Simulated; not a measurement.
Level of theory: DFT PBE, scalar-relativistic, plane waves, PAW. All cells share a 420 eV cutoff and Γ-centred k meshes spaced at most about 0.3 Å⁻¹ (about 0.25 or finer for metals, 2π included). No spin polarisation.

These are static total energies at zero pressure.

Two relaxed structures of Sr₂Pb₃WC₂:

1.

```
Sr Pb W C
1.0
     5.35979    0.00000    0.00000
     0.00000    5.28553    0.00000
    -1.74388    0.00000    7.66243
Sr Pb W C
2 3 1 2
Direct
  0.22729 0.00000 0.72900
  0.73433 0.00000 0.21901
  0.81356 0.50000 0.59654
  0.57911 0.50000 0.93573
  0.24160 0.50000 0.38868
  0.09419 0.50000 0.01012
  0.15493 0.12347 0.06042
  0.15493 0.87653 0.06042
```

2.

```
Sr Pb W C
1.0
     6.74338    0.00000    0.00000
    -3.37169    5.83994    0.00000
     0.00000    0.00000    5.51506
Sr Pb W C
2 3 1 2
Direct
  0.33333 0.66667 0.50000
  0.66667 0.33333 0.50000
  0.42918 0.00000 0.00000
  0.00000 0.42918 0.00000
  0.57082 0.57082 0.00000
  0.00000 0.00000 0.00000
  0.00000 0.00000 0.61793
  0.00000 0.00000 0.38207
```

Question: Which form is favoured at zero pressure, and by what margin per atom?

Answer: Cell 1 is lower, by 0.38 eV/atom. Cell 1 has space group Pm (No. 6), 27.1 Å³/atom and no gap on its mesh; cell 2 has space group P-62m (No. 189), 27.1 Å³/atom and no gap. Counting Pb, Sr or W atoms around C (for each partner element, those within 1.25 times its shortest distance or 1.15 times the sum of covalent radii, where it is the nearest in units of that sum or under 1.3; a plus sign parts groups by distance over the sum of covalent radii), cell 1 has C 1+3 and cell 2 has C 1. Cell 1 and cell 2 both hold C–C pairs. Even the lower one lies +0.12 eV/atom against the reference forms of the elements (uncorrected), so neither is stable at this level. In cell 1, Sr on its first site is surrounded by 2 C at 2.79 Å, 4 Pb at 3.44–3.46 Å, 2 W at 3.62 Å, 2 Pb at 3.77 Å and 2 Sr at 4.19–4.28 Å; Pb on its first site is surrounded by 3 Pb at 3.10–3.19 Å, 1 W at 3.26 Å and 2 Sr at 3.46 Å; W has 2 C at 2.04 Å, 3 Pb at 2.69–2.90 Å, 1 Pb at 3.26 Å, 2 C at 3.33 Å, 2 Sr at 3.62 Å and 2 Sr at 3.85 Å; C has 1 C at 1.31 Å, 1 W at 2.04 Å, 2 Sr at 2.79–2.88 Å, 1 Sr at 3.15 Å, 2 Pb at 3.21–3.33 Å and 1 W at 3.33 Å; 3 more sites not described. In cell 2, around Sr lie 6 Pb at 3.41 Å, 3 Sr at 3.89 Å and 6 C at 3.95 Å; around Pb lie 1 W at 2.89 Å and 4 Sr at 3.41 Å; W is surrounded by 2 C at 2.11 Å and 3 Pb at 2.89 Å; C is surrounded by 1 C at 1.30 Å, 1 W at 2.11 Å, 1 W at 3.41 Å, 3 Pb at 3.58 Å and 6 Sr at 3.95 Å. Origin: cell 1, invented, then shaken at random and relaxed again; cell 2, invented.

Spin–orbit coupling, which can matter for Pb and W, is left out. Cells relaxed within their symmetry can be saddle points.
